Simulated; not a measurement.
**Li, simple cubic: geometry optimisation**

All numbers below come from an electronic-structure code, DFT, PBEsol, plane waves (420 eV) with PAW, scalar-relativistic. The PAW files were generated under PBE, with cores re-solved for the functional.

k-point mesh 11×11×11, Fermi-Dirac smearing 0.1 eV, no spin polarisation. Cell and atoms relax.

Starting structure:

```yaml
crystal:
  lattice:
    - [2.85771, 0.00000, 0.00000]
    - [0.00000, 2.85771, 0.00000]
    - [0.00000, 0.00000, 2.85771]
  atoms:
    - { symbol: Li, position: [0.00000, 0.00000, 0.00000] }
```

What cell does the relaxation end in?

Pm-3m with a = 2.729 Å; 20.33 Å³ per atom against 23.34 at the start (-12.9 %).

How much energy does the relaxation gain?

13.3 meV per atom.

Cost: the PBEsol relaxation behind this needed 1 s (wall time) on 2 threads of Arm Neoverse V2. The host was shared, and the program was a development build.
